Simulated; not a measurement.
## Bi, simple cubic: geometry optimisation

Method: DFT, RPBE, plane waves (420 eV) with PAW, scalar-relativistic. The PAW files were generated under PBE, with cores re-solved for the functional.

k-point mesh 10×10×10, Fermi-Dirac smearing 0.1 eV, no spin polarisation. Cell and atoms relax.

Starting structure:

```yaml
crystal:
  lattice:
    - [3.2521762864, 0.0, 0.0]
    - [0.0, 3.2521762864, 0.0]
    - [0.0, 0.0, 3.2521762864]
  atoms:
    - { symbol: Bi, position: [0.0, 0.0, 0.0] }
hamiltonian:
  xc: rpbe
  pseudopotentials:
    kind: paw
    paw:
      Bi: "pseudopotentials/Bi.paw"
basis:
  ecutwfc: 420
  fft_grid_basis: typed
kpoints:
  mp_grid: { grid: [10, 10, 10], shift: [0, 0, 0] }
magnetization:
  spin_polarized: false
scf:
  occupations: { method: fermi_dirac, width: 0.1 }
relax:
  max_steps: 60
  f_tol: 0.01
  cell: {}
```

Problem. What cell does the relaxation end in?

Solution. Pm-3m with a = 3.309 Å; 36.22 Å³ per atom against 34.40 at the start (5.3 %).

Problem. How much energy does the relaxation gain?

Solution. 13.1 meV per atom.

Timing: the RPBE relaxation behind this took 3.5 s of wall time on 2 threads (processor not recorded). The program was a development build.
